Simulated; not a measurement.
**A strain series on MgSe (zincblende): xy shear, engineering strain (angle)**

MgSe built on the zincblende prototype, relaxed with r2SCAN, then strained (xy shear, engineering strain (angle); angles, axes as in the cell below) with the atoms relaxed again within the symmetry that is left. Space group F-43m (No. 216), cubic; conventional cell a = 5.947 Å, 26.29 Å³ an atom. Mg is surrounded by 4 Se at 2.58 Å; Se is surrounded by 4 Mg at 2.58 Å. Simulation only: spin-unpolarised, and no claim that this is the phase found in nature.

```yaml
crystal:
  lattice:
    - [0.00000, 2.97354, 2.97354]
    - [2.97354, 0.00000, 2.97354]
    - [2.97354, 2.97354, 0.00000]
  atoms:
    - { symbol: Mg, position: [0.00000, 0.00000, 0.00000] }
    - { symbol: Se, position: [0.25000, 0.25000, 0.25000] }
```

Gaps are the least over each mesh (PBE 8×8×8, r2SCAN 8×8×8, HSE06 6×6×6 when unstrained) and the special points, which keep their unstrained names; stress is the change from the unstrained cell, compression positive.

| strain (%) | gap, PBE (eV) | gap, r2SCAN (eV) | gap, HSE06 (eV) | edges, HSE06 | xy stress, r2SCAN (GPa) | energy rise, r2SCAN (meV/atom) |
| --- | --- | --- | --- | --- | --- | --- |
| -5.74 | 2.432 | 3.109 | 3.395 | Γ | +1.52 | 7.1 |
| -5.7 | 2.434 | 3.111 | 3.397 | Γ | +1.51 | 7.0 |
| -3.57 | 2.524 | 3.206 | 3.492 | Γ | +0.94 | 2.7 |
| -2.88 | 2.550 | 3.233 | 3.520 | Γ | +0.76 | 1.8 |
| -1.0 | 2.616 | 3.302 | 3.588 | Γ | +0.26 | 0.2 |
| 0.0 | 2.647 | 3.334 | 3.620 | Γ | 0.00 | 0.0 |
| +3.97 | 2.508 | 3.189 | 3.475 | Γ | -1.05 | 3.4 |

The runs are scalar-relativistic, without spin-orbit coupling.

The meshes of the hybrids are coarse, so their gaps aren't converged to the digits shown.

Wall time of the runs with 2 atoms in the input: PBE single point (7 runs), 1.2 to 3.7 s each; r2SCAN single point (7 runs), 2.6 to 7.7 s each; HSE06 single point (7 runs), 32 to 69 s each. They ran on 4 threads of Arm Neoverse V1 or Intel Xeon Platinum 8375C (Ice Lake), where recorded. Launch command of the longest: `dft run input.yaml --threads 4 --pin off --max-ram 3686MiB --backend cpu --events-out ev --progress --plain --runs-dir out`. The times give a sense of scale, and aren't a controlled comparison. Some hosts were shared, and the program was a development build.
